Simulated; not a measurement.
## What DFT gives for YbGeAu

```
Yb Au Ge
1.0
     4.27476    0.00000    0.00000
    -2.13738    3.70205    0.00000
     0.00000    0.00000    7.67670
Yb Au Ge
2 2 2
Direct
  0.00000 0.00000 0.25000
  0.00000 0.00000 0.75000
  0.33330 0.66670 0.04400
  0.66660 0.33330 0.54400
  0.33330 0.66670 0.48000
  0.66660 0.33330 0.98000
```

Level: PBE, with U_eff = 6.19 eV on Yb f (all-electron-ortho-atomic projectors), no spin polarisation; 420 eV; 6×6×3 Γ-centred mesh; fermi-dirac occupations (width 0.1 eV); the program, fixed geometry.

(1) Describe some of the short contacts.

(2) Where is the largest force?

(3) Metal or insulator?

(4) How is the charge shared?

Origin: a known structure type with other elements, at an estimated volume, so it need not be a known compound. Caveats: no spin polarisation, so a magnetic state may lie lower.

Answers

(1) Au–Ge at 2.52 Å: least valence density 0.48 e/Å³ and ELF 0.41 there. Yb–Au at 2.93 Å: least valence density 0.23 e/Å³ and ELF 0.14 there. Yb–Ge at 3.03 Å: least valence density 0.16 e/Å³ and ELF 0.11 there. Both are smooth PAW fields, read partly inside the augmentation spheres.

(2) The largest is on Yb2 (and as large on other atoms): 0.63 eV/Å, components (0.00, 0.00, 0.63). It makes 123° with the line to a nearest neighbour, Au4 at 2.93 Å.

(3) It is a metal, with about 4.4 states/eV a cell as the mean within 0.25 eV of the Fermi level, mostly Ge p (49 %) and Yb d (27 %).

(4) Bader charges in e: Yb +1.29, Ge -0.22, Au -1.07. In the mean Yb gives up most and Au takes most.

Timing: the run behind this (6 atoms in its input) took 2.9 min of wall time on one thread (processor not recorded). The program was a development build.
